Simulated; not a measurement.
# ThBr2 in the MoSi2-type structure

The computed numbers are results of PBE, scalar-relativistic (no spin polarisation) in a plane-wave PAW code at 420 eV, Γ-centred 8×8×8 mesh, 0.05 eV Gaussian smearing; PAW files: the program's generated set soft_2.

```cif
data_structure
_symmetry_space_group_name_H-M 'P 1'
_symmetry_Int_Tables_number 1
_cell_length_a 15.8550
_cell_length_b 7.9275
_cell_length_c 7.9275
_cell_angle_alpha 153.733
_cell_angle_beta 153.733
_cell_angle_gamma 37.488
_cell_volume 194.86
loop_
_atom_site_label
_atom_site_type_symbol
_atom_site_fract_x
_atom_site_fract_y
_atom_site_fract_z
_atom_site_occupancy
Th1 Th 0.00000 0.00000 0.00000 1
Br1 Br 0.18887 0.37775 0.00000 1
Br2 Br 0.31113 0.62225 0.00000 1
Th2 Th 0.50000 0.00000 0.00000 1
Br3 Br 0.68887 0.37775 0.00000 1
Br4 Br 0.81113 0.62225 0.00000 1
```

The cell came from substitution into a structure type; whether the compound takes it is for experiment to say.

The cell above (space group I4/mmm at a tolerance of 0.05 Å) comes from a relaxation within its symmetry on a finer mesh. All atoms were then moved at random (spread 0.10 Å) and the cell was relaxed without symmetry at fixed volume.

A non-hydrostatic stress of up to 0.3 GPa remains in this cell.

Question: What does it relax into?

Answer: Nothing lower is found: the energy ends 0.5 meV/atom under the undisturbed cell, though at a tolerance of 0.05 Å the end reads as C2/m, so the landscape is flat or the relaxation stopped short. The test covers only distortions that fit this cell.

No spin–orbit coupling, a notable omission for heavy elements. The structure is built of weakly bound layers, and this functional has no dispersion term, so their spacing and all that hangs on it (volume, the soft elastic constants, low modes, dielectric constants) are poorly given. The k-mesh is coarse, so small energy differences aren't converged.

Wall-clock times with 6 atoms in the input, where recorded: PBE single point, 73 s; PBE fixed-volume relaxation, 18 min. They ran on 2 threads of Arm Neoverse N1. Launch command: `dft run input.yaml --threads 2 --pin off --max-ram 3072MiB --backend cpu --events-out ev --progress --plain --runs-dir out`. Each time covers all that its run computed. The hosts were shared, so the times are rough. The program was a development build.
